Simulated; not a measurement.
## NbRu2N3: competing structures

Method: DFT PBE, scalar-relativistic, plane waves, PAW. All cells share a 420 eV cutoff and Γ-centred k meshes spaced at most about 0.3 Å⁻¹ (about 0.25 or finer for metals, 2π included). Spin is collinear in cells that carry moments; the others ran without spin or lost their moments.

Formation energies are uncorrected and refer to the elements' standard structures at the same level (N₂ as a molecule).

All energies are static (0 K, no zero-point motion). The comparison covers the computed candidates alone. The magnetic state reached may not be the lowest.

Invented guesses were relaxed alike, and ends that match in structure, energy and magnetic state were merged. ΔE counts from the first row. Coordination counts N atoms around Nb and Ru (those within 1.25 times the shortest such distance or 1.15 times the sum of covalent radii, 1.27 where that leaves under three; a plus sign parts nearer from farther groups; the shortest distance is added where it exceeds 1.18 times the sum of covalent radii). The ends were matched against large subsets of the Crystallography Open Database and the Materials Project, so a missing match doesn't prove that a structure is unreported.

| # | reached from | type and space group | atoms | Å³/atom | coordination | ΔE (meV/atom) | gap on mesh (eV) | moments | in databases |
| --- | --- | --- | --- | --- | --- | --- | --- | --- | --- |
| 1 | Li2PrO3 type (Cmmm) | Cmmm (No. 65) | 6 | 11.1 | Nb 6, Ru 5 | 0 | 0.00 | none | no match |
| 2 | LuCo3B2 type (P6/mmm) | P6/mmm (No. 191) | 6 | 11.0 | Nb 12 from 2.9 Å, Ru 6 | 810 | 0.00 | none | no match |
| 3 | random cell | P4/mmm (No. 123) | 6 | 13.0 | Nb 4+8 from 2.8 Å, Ru 4 | 999 | 0.00 | parallel, 0.9 μB | no match |

The lowest: Space group Cmmm (No. 65), orthorhombic, a = 4.312 Å, b = 10.141 Å, c = 3.044 Å. Nb has 6 N at 2.11–2.16 Å, 2 Nb at 3.04 Å and 8 Ru at 3.10 Å; Ru has 1 N at 1.99 Å, 4 N at 2.16–2.22 Å, 2 Ru at 2.83 Å, 2 Ru at 3.04 Å and 4 Nb at 3.10 Å; N on a site of symmetry mmm has 2 Nb at 2.16 Å and 4 Ru at 2.22 Å; around N on a site of symmetry m2m lie 1 Ru at 1.99 Å, 2 Nb at 2.11 Å and 2 Ru at 2.16 Å. Its energy over the elements is +0.17 eV/atom. A positive value: parting into the elements would lower its energy. An observed structure of this formula, if there is one, may be missing.

```
Nb Ru N
1.0
     2.15590   -5.07062    0.00000
     2.15590    5.07062    0.00000
     0.00000    0.00000    3.04422
Nb Ru N
1 2 3
Direct
  0.00000 0.00000 0.00000
  0.34014 0.65986 0.50000
  0.65986 0.34014 0.50000
  0.50000 0.50000 0.00000
  0.14378 0.85622 0.50000
  0.85622 0.14378 0.50000
```

The second: Space group P6/mmm (No. 191), hexagonal, a = 5.060 Å, c = 2.966 Å. Nb has 6 Ru at 2.92 Å, 12 N at 2.93 Å and 2 Nb at 2.97 Å; Ru is surrounded by 6 N at 2.08 Å, 5 Ru at 2.92–2.97 Å and 3 Nb at 2.92 Å; N has 4 Ru at 2.08 Å, 4 N at 2.53 Å and 4 Nb at 2.93 Å. Counting N atoms around Nb and Ru, the first has Nb 6, Ru 5 and the second has Nb 12 from 2.9 Å, Ru 6. Cells relaxed within their symmetry can be saddle points. Some types were kept out of the candidates beforehand, so the set may lack a known form.
